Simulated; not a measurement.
# HgF2 single point

The input, for the program (plane waves, PAW):

```yaml
crystal:
  lattice:
    - [3.734811, 0.0, 0.0]
    - [0.0, 5.156952, 0.0]
    - [0.607852, 0.0, 5.18158]
  atoms:
    - { symbol: Hg, position: [0.0, 0.0, 0.0] }
    - { symbol: Hg, position: [0.5, 0.5, 0.5] }
    - { symbol: F, position: [0.9607, 0.2968, 0.2951] }
    - { symbol: F, position: [0.5393, 0.7968, 0.2049] }
    - { symbol: F, position: [0.0393, 0.7032, 0.7049] }
    - { symbol: F, position: [0.4607, 0.2032, 0.7951] }
  symmetry: { tolerance: 0.0003 }
kpoints:
  mp_grid: { grid: [7, 5, 5], shift: [0, 0, 0] }
  band_path:
    path:
      - [0.0, 0.0, 0.0]
      - [0.0, 0.5, 0.0]
      - [0.0, 0.5, 0.5]
      - [0.0, 0.0, 0.5]
      - [0.0, 0.0, 0.0]
      - [-0.5, 0.0, 0.0]
      - [-0.5, 0.5, 0.0]
      - [0.0, 0.5, 0.0]
      - [-0.5, 0.5, -0.5]
      - [-0.5, 0.0, -0.5]
      - [0.0, 0.0, 0.0]
    npoints: 6
magnetization:
  spin_polarized: false
scf:
  occupations: { method: fermi_dirac, width: 0.0148 }
  lower_state_search: "off"
  max_iter: 200
hamiltonian:
  pseudopotentials: { kind: paw }
  xc: r2scan
basis:
  ecutwfc: 500
  fft_grid_basis: typed
output:
  forces: true
  stress: true
  eigenvalues: true
  bader: true
  populations: true
  elf: true
  write_potential: true
  volumetric_format: npy
  dos:
    e_range: [-12, 8]
    de: 0.05
    projected: { site_lists: { F: [F], Hg: [Hg] } }
checkpoint:
  read: saved_state
```

The run starts from an earlier solution of this cell. 

Excerpt of what it printed:

```
Pseudopotentials: kind: paw
Pseudopotential: Hg, paw, valence charge 20, recommended cutoff 500 eV (meta_gga), Hg.paw
Pseudopotential: F, paw, valence charge 7, recommended cutoff 500 eV (meta_gga), F.paw
Functional definition: r2SCAN
  exchange = r2scan_x(k0 = k0, k1 = k1, a1 = a1)
  correlation = r2scan_c
Crystal: 6 atoms, lattice volume = 99.798 Å³
Basis set: ecut = 500 eV, 2541 PW (Γ), exchange–correlation on 120×160×160 points (64 copies of the dense FFT grid, shifted against one another)
Bands: 41, of which v1, the nominal top of the filled ones, is band 34 counted from 1 (33 counted from 0)
Symmetry: 4 space group operations
Space group: P21/c (ITA 14), of the structure as read, at distance tolerance 1.4e-3 Å
k-points: 54 of 175
Initial density: read from a saved state, or passed on in memory by an earlier SCF of this step, an earlier step, the calling program or the single point that the run made first
Functional: x = r2scan, c = r2scan; τ floored in thin density (d = 2e-4 eV/Å³)
SCF iter   1: F=-30892.1262 eV  Δρ=1.35e-3  dr2=2.94e-4  dr2_τ=2.20e-3
SCF iter   2: F=-30892.1266 eV  Δρ=7.02e-4  dr2=9.34e-5  dr2_τ=1.23e-4
SCF iter   3: F=-30892.1267 eV  Δρ=2.80e-4  dr2=2.34e-5  dr2_τ=1.79e-5
SCF iter   4: F=-30892.1267 eV  Δρ=4.90e-5  dr2=1.17e-6  dr2_τ=3.45e-7
SCF iter   5: F=-30892.1267 eV  Δρ=1.02e-5  dr2=7.68e-8  dr2_τ=1.01e-8
Free energy (F): -30892.1267 eV
Harris-Foulkes:  -30892.1267 eV  (|F-HF|=2.08e-8)
Internal energy: -30892.1267 eV  (E = F + TS)
E sigma→0 (E₀):  -30892.1267 eV
Fermi energy:    5.9043 eV
--- Per-component energies (eV) ---
  E_band       = -1198.2975
  E_kinetic    = 2033.8637
  E_local      = -8761.7273  (includes V_loc(G=0)·N_el)
  E_nonlocal   = 450.7157
  E_hartree    = 3618.3223
  E_xc         = -727.0290
  E_vxc        = -1033.5690  (∫ρ·V_xc dr)
  E_paw        = -20756.2999  (= ΣΔE_a)
  E_vpaw       = -1196.7278  (= ΣTr[D̂ρ^β])
  E_aug_tail   = 0.0047  (compensation charges beyond the density's cutoff)
  E_vtau       = 72.4785  (kinetic-family band-sum trace: ∫τ·v_τ [+ j·A + Jᵃ·Aᵃ] dr)
  E_ewald      = -6749.5535
  E_core_change = -0.4234  (= ΣΔE_core)
  E_smearing   =  0.0000  (= −TS)
--- Forces (eV/Å), atoms counted from 1 ---
  atom   1  Hg     0.0000     0.0000     0.0000
  atom   2  Hg     0.0000     0.0000     0.0000
  atom   3  F      0.5433     0.1891     0.1810
  atom   4  F     -0.5433     0.1891    -0.1810
  atom   5  F     -0.5433    -0.1891    -0.1810
  atom   6  F      0.5433    -0.1891     0.1810
--- Stress (GPa, compression-positive) ---
        3.1943       0.0000      -3.7618
        0.0000       4.5542       0.0000
       -3.7618       0.0000       4.6811
  P = ⅓ Tr σ = 4.1432 GPa (41.432 kbar)
--- Bader charges: 6 sites ---
  site symbol  charge [e]  shift [e]
     0     Hg      1.3549     0.0016
     1     Hg      1.3549     0.0016
     2      F     -0.6775     0.0008
     3      F     -0.6775     0.0008
     4      F     -0.6775     0.0008
     5      F     -0.6775     0.0008
```

Origin: a known structure type with other elements, at an estimated volume, so it need not be a known compound.

Run time: the run behind this (6 atoms in its input) took 86 s of wall time on one thread (processor not recorded). The program was a development build.
